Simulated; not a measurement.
# Two states of FeP

```
Fe P
1.0
     2.46052    2.46052    0.00000
    -2.46052    2.46052    0.00000
     0.00000    0.00000    4.92104
Fe P
2 2
Direct
  0.00000 0.00000 0.00000
  0.50000 0.50000 0.50000
  0.00000 0.00000 0.50000
  0.50000 0.50000 0.00000
```

The numbers come from plane-wave PAW DFT: PBE, 420 eV, 7×7×5 Γ-centred k points, fermi-dirac occupations (width 0.1 eV). Nothing was relaxed.

State A: Fe1 up, Fe2 down (collinear spin). State B: Fe1 up, Fe2 up (collinear spin).

Task: Which state is lower, and how do they differ?

Result: State A is lower by 16.9 meV an atom at zero smearing; in free energy at this smearing B lies +11.7 meV an atom from A.

```tsv
state	free energy (meV/atom)	largest moment in a small sphere (μB)	net moment (μB/cell)	gap on mesh (eV)	pressure (GPa)	largest force (eV/Å)
A	0.0	2.46	0.00	metal	-11.2	0.00
B	11.7	2.46	5.05	metal	-11.1	0.00
```

Origin: a known structure type with other elements, at an estimated volume, so it need not be a known compound. Caveats: atoms or cell far from equilibrium.

Run times: of two timed runs behind this (inputs of 4 atoms), the shorter took 34 s of wall time and the longer 38 s, on one thread (processor not recorded). The program was a development build.
